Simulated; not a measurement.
Input and command of a plane-wave DFT calculation:

```yaml
crystal:
  lattice:
    - [2.9601497127, 0.0, 0.0]
    - [-1.4800748564, 2.5635648502, 0.0]
    - [0.0, 0.0, 58.140483394]
  atoms:
    - { symbol: Mo, position: [0.3333333333, 0.6666666667, 0.4402767865] }
    - { symbol: Mo, position: [0.6666666667, 0.3333333333, 0.3931418526] }
    - { symbol: "N", position: [0.0, 0.0, 0.4167093195] }
    - { symbol: Cl, position: [0.6666666667, 0.3333333333, 0.471620463] }
    - { symbol: Cl, position: [0.3333333333, 0.6666666667, 0.3617981761] }
    - { symbol: Mo, position: [0.3333333333, 0.6666666667, 0.6068581474] }
    - { symbol: Mo, position: [0.6666666667, 0.3333333333, 0.5597232135] }
    - { symbol: "N", position: [0.0, 0.0, 0.5832906805] }
    - { symbol: Cl, position: [0.6666666667, 0.3333333333, 0.6382018239] }
    - { symbol: Cl, position: [0.3333333333, 0.6666666667, 0.528379537] }
  periodic: [true, true, false]
basis:
  ecutwfc: 420
kpoints:
  mp_grid: { grid: [12, 12, 1] }
  band_path:
    path:
      - [0, 0, 0]
      - [0.5, 0, 0]
      - [0.3333333333333, 0.3333333333333, 0]
      - [0, 0, 0]
    npoints: 8
hamiltonian:
  xc: pbe
  dispersion: d3bj
scf:
  occupations: { method: gaussian, width: 0.1 }
output:
  forces: true
  stress: true
  eigenvalues: true
  write_density: true
  write_potential: true
  elf: true
  volumetric_format: npy
relax:
  adjacent_minimum: "off"
  f_tol: 0.01
  max_steps: 50
  constraints: [{ sites: [0, 5], fix: xy }]
```

```bash
dft run input.yaml --threads 4 --pin off --max-ram 10240MiB --backend cpu --events-out ev --progress --plain --runs-dir out
```

Processor: Arm Neoverse N1, 4 threads, on a host shared with other jobs.

How long does it run, and how much memory does it take?

About 2.8 min on 4 threads of Arm Neoverse N1, with other jobs on the host, peak memory 1.2 GiB. It solves 57 bands at 19 k points (the mesh reduced by the symmetry that the task leaves, which can be less than the crystal's) with about 8451 plane waves, in 27 SCF iterations over 4 ionic steps.
